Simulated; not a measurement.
All numbers below come from DFT PBE, scalar-relativistic, plane waves, PAW. All cells share a 420 eV cutoff and Γ-centred k meshes spaced about 0.3 Å⁻¹ or finer (0.25 for metals, 2π included). No spin polarisation.

Temperature and zero-point effects are left out.

Compare these two cells of Ti3AlB3, each relaxed at this level.

1.

```cif
data_structure
_symmetry_space_group_name_H-M 'P-3m1'
_symmetry_Int_Tables_number 164
_cell_length_a 3.0114
_cell_length_b 3.0114
_cell_length_c 21.0177
_cell_angle_alpha 90.000
_cell_angle_beta 90.000
_cell_angle_gamma 120.000
_cell_volume 165.06
loop_
_atom_site_label
_atom_site_type_symbol
_atom_site_symmetry_multiplicity
_atom_site_Wyckoff_symbol
_atom_site_fract_x
_atom_site_fract_y
_atom_site_fract_z
_atom_site_occupancy
Ti1 Ti 2 d 0.66667 0.33333 0.44766 1
Ti2 Ti 2 c 0.00000 0.00000 0.07747 1
Ti3 Ti 2 c 0.00000 0.00000 0.77140 1
Al1 Al 2 d 0.66667 0.33333 0.66289 1
B1 B 2 d 0.66667 0.33333 0.84566 1
B2 B 2 d 0.33333 0.66667 0.84505 1
B3 B 2 d 0.33333 0.66667 0.99990 1
```

2.

```cif
data_structure
_symmetry_space_group_name_H-M 'P4/mmm'
_symmetry_Int_Tables_number 123
_cell_length_a 3.1841
_cell_length_b 3.1841
_cell_length_c 8.6661
_cell_angle_alpha 90.000
_cell_angle_beta 90.000
_cell_angle_gamma 90.000
_cell_volume 87.86
loop_
_atom_site_label
_atom_site_type_symbol
_atom_site_symmetry_multiplicity
_atom_site_Wyckoff_symbol
_atom_site_fract_x
_atom_site_fract_y
_atom_site_fract_z
_atom_site_occupancy
Ti1 Ti 2 h 0.50000 0.50000 0.25908 1
Ti2 Ti 1 a 0.00000 0.00000 0.00000 1
Al1 Al 1 b 0.00000 0.00000 0.50000 1
B1 B 2 g 0.00000 0.00000 0.26065 1
B2 B 1 c 0.50000 0.50000 0.00000 1
```

Problem. Which would you expect to be lower, and how large is the difference?

Solution. Cell 1 is lower, by 0.40 eV/atom. Cell 1 has space group P-3m1 (No. 164), 11.8 Å³/atom and no gap on its mesh; cell 2 has space group P4/mmm (No. 123), 12.6 Å³/atom and no gap. Counting B atoms around Al and Ti (those within 1.25 times the shortest such distance or 1.15 times the sum of covalent radii; a plus sign parts nearer from farther groups; the shortest distance is added where it is long for a bond; a slash parts the counts of unlike sites), cell 1 has Ti 6/12/13 from 6.2 Å, Al 1+3 from 3.8 Å and cell 2 has Ti 5/6, Al 2. Cell 1 holds B–B nets (shortest 1.74 Å); in cell 2 the shortest B–B distance is 3.18 Å. The denser one is the lower, and pressure would at first widen the difference. In cell 1, around Ti on its first site lie 3 Ti at 2.80 Å, 3 Al at 2.90 Å and 6 Ti at 3.01 Å; around Al lie 6 Ti at 2.87–2.90 Å and 6 Al at 3.01 Å; B on its first site has 3 B at 1.74 Å and 6 Ti at 2.34–2.37 Å; 4 more sites not described. In cell 2, Ti on a site of symmetry 4mm is surrounded by 5 B at 2.25 Å and 4 Al at 3.07 Å; Al is surrounded by 2 B at 2.07 Å and 8 Ti at 3.07 Å; B on a site of symmetry 4mm has 1 Al at 2.07 Å and 5 Ti at 2.25–2.26 Å; 2 more sites not described. Both come from trial cells of a structure search.

Trial moments fell under 0.15 μB along the way in P-3m1 and P4/mmm; another start might hold them. With atoms moved at random, cell 1 came back. Cell 2 had no clear such test and can be a saddle point.

Wall-clock times, where recorded: PBE single point (2 runs, 7 to 14 atoms), 9.1 to 14 s each on one thread; PBE cell relaxation (2 runs, 7 to 14 atoms), 40 to 88 s each on one thread; PBE phonon run, 6.8 min on 3 threads. They ran on Intel Xeon Platinum 8488C (Sapphire Rapids). Launch command of the longest: `dft run input.yaml --threads 3 --pin off --max-ram 7680MiB --backend cpu --events-out ev --progress --plain --runs-dir out`. Each time covers all that its run computed. The hosts were shared, and the program was a development build.
